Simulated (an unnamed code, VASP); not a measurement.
# MgO in VASP and in the unnamed code

```xyz
4
Lattice="2.8660 0.0000 0.0000 0.0000 2.8660 0.0000 0.0000 0.0000 4.3062" Properties=species:S:1:pos:R:3 pbc="T T T"
Mg    0.0000    0.0000    0.0000
Mg    1.4330    1.4330    2.1531
O     1.4330    1.4330    0.0000
O     0.0000    0.0000    2.1531
```

Alike in both runs: functional r2SCAN; k mesh 8 × 8 × 6; no spin polarisation.

The unnamed code relaxed the structure, and its values are those at the end. VASP's run is a single point on that final structure, the one shown.

|  | VASP | unnamed code |
| --- | --- | --- |
| version | VASP 6.6.1 | unnamed code |
| potentials or method | VASP PAW PBE potentials, release 64 (Mg, O) | scalar-relativistic, plane waves, PAW |
| plane-wave cutoff (eV) | 520 | 500 |
| occupations | gaussian, width 0.01 eV | fixed |
| valence electrons in the cell | 16 | 32 |

The unnamed code gave:

```
gap on the k mesh at the Fermi level (eV) : 6.10
least direct gap on the mesh (eV)         : 6.10
pressure (GPa)                            : 10.5
```

Q: Which values does VASP return?

A: gap on the k mesh at the Fermi level (eV): 6.08; least direct gap on the mesh (eV): 6.08; pressure (GPa): 9.4.

The two sets of potentials don't hold the same shells in valence.

Caveats: the PAW data sets were made with another functional, which shifts forces and pressure a little (VASP). r2SCAN opens gaps a little over a GGA but as a rule still falls short of measured ones.

Time and hardware:

- unnamed code: 4.8 s of wall time on 4 threads of an Intel Xeon Platinum 8488C (Sapphire Rapids), started by `dft run input.yaml --threads 4 --pin off --max-ram 8192MiB --backend cpu --events-out ev --progress --plain --runs-dir out`.

Each run was timed once on a host shared with other jobs, which can slow it. The unnamed code's time covers its whole relaxation, of 5 steps. The unnamed code was a development build.
